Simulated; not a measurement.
Level of theory: DFT PBE, scalar-relativistic, plane waves, PAW. Settings: cutoff 420 eV, Γ-centred meshes spaced at most about 0.3 Å⁻¹, and about 0.25 Å⁻¹ or finer for metals (2π included), Gaussian smearing. No spin polarisation.

These are static total energies at zero pressure.

**Question.** Which of these relaxed structures of Hf2TiN3 is the lowest in energy?
A.

```xyz
6
Lattice="-1.5795 1.5795 6.7240 1.5795 -1.5795 6.7240 1.5795 1.5795 -6.7240" Properties=species:S:1:pos:R:3 pbc="T T T"
Hf    0.0000    0.0000    8.8682
Hf    0.0000    0.0000    4.5798
Ti    0.0000    0.0000    0.0000
N     0.0000    0.0000    2.2440
N     0.0000    0.0000   11.2040
N     0.0000    0.0000    6.7240
```

B.

```xyz
12
Lattice="3.0954 0.0000 0.0000 -1.5477 2.6807 0.0000 0.0000 0.0000 16.0502" Properties=species:S:1:pos:R:3 pbc="T T T"
Hf    1.5477    0.8936    1.3815
Hf    1.5477    0.8936    6.6436
Hf    0.0000    1.7871   14.6687
Hf    0.0000    1.7871    9.4066
Ti    1.5477    0.8936   12.0376
Ti    0.0000    1.7871    4.0125
N     0.0000    0.0000   13.3095
N     0.0000    0.0000    2.7407
N     0.0000    0.0000    8.0251
N     0.0000    0.0000    0.0000
N     0.0000    0.0000    5.2844
N     0.0000    0.0000   10.7658
```

**Answer.** A. The other, B, lies 78 meV/atom higher. Forms: A I4/mmm; B P6_3/mmc. Counting N atoms around Hf and Ti (those within 1.25 times the shortest such distance or 1.15 times the sum of covalent radii, 1.27 where that leaves under three): A has Hf 6, Ti 6; B has Hf 6, Ti 6. Both come from invented guesses. Shaken at random and relaxed again, B came back.

These runs have no spin–orbit coupling, which can matter for Hf. Cells without such a test can be saddle points. Some candidate types were left out of the draw beforehand, so a known form may be missing.
